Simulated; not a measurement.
Theory: DFT PBE, scalar-relativistic, plane waves, PAW. Settings: cutoff 420 eV, Γ-centred meshes spaced at most about 0.3 Å⁻¹, and about 0.25 Å⁻¹ or finer for metals (2π included), Gaussian smearing. No spin polarisation.

These are static total energies at zero pressure.

Two relaxed structures of Ca5GeN2:

A.

```xyz
16
Lattice="-3.5116 3.5116 6.6269 3.5116 -3.5116 6.6269 3.5116 3.5116 -6.6269" Properties=species:S:1:pos:R:3 pbc="T T T"
Ca    2.4104    1.1012    1.5884
Ca    2.4104    1.1012   -1.5884
Ca    1.1012    2.4104    5.0384
Ca    1.1012    2.4104    8.2153
Ca    1.1012    4.6128    1.5884
Ca    1.1012    4.6128   -1.5884
Ca    0.0000    0.0000    0.0000
Ca    2.4104   -1.1012    5.0384
Ca    2.4104   -1.1012    8.2153
Ca    0.0000    0.0000    6.6269
Ge    0.0000    0.0000    9.9403
Ge    0.0000    0.0000    3.3134
N     1.1918    2.3198    0.0000
N     2.3198    1.1918    6.6268
N    -1.1918    2.3198    6.6269
N     4.7034    1.1918    0.0000
```

B.

```xyz
8
Lattice="-2.3931 2.3931 7.8212 2.3931 -2.3931 7.8212 2.3931 2.3931 -7.8212" Properties=species:S:1:pos:R:3 pbc="T T T"
Ca    0.0000    0.0000    7.8212
Ca    0.0000    2.3931    5.5979
Ca    2.3931    0.0000    5.5979
Ca    2.3931    0.0000    2.2233
Ca    0.0000    2.3931    2.2233
Ge    0.0000    0.0000    0.0000
N     0.0000    0.0000   10.2640
N     0.0000    0.0000    5.3784
```

Problem. Which form is favoured at zero pressure, and by what margin per atom?

Solution. A is lower, by 73 meV/atom. A has space group I4/mcm (No. 140), 20.4 Å³/atom and no gap on its mesh; B has space group I4/mmm (No. 139), 22.4 Å³/atom and a gap of 0.32 eV. Counting Ge or N atoms around Ca (for each partner element, those within 1.25 times its shortest distance or 1.15 times the sum of covalent radii, where it is the nearest in units of that sum or under 1.3; a plus sign parts groups by distance over the sum of covalent radii; a slash parts the counts of unlike sites), A has Ca 5/6 and B has Ca 2+2/2+4. The denser one is the lower, and pressure would at first widen the difference. Both come from invented guesses. The lowest form computed isn't among them: it has space group Cmmm (No. 65), 22.0 Å³/atom and lies 73 meV/atom below the best shown.

Kohn–Sham gaps at this level usually fall short of measured ones. Cells relaxed within their symmetry can be saddle points. Some candidate types were left out of the draw beforehand, so a known form may be missing.
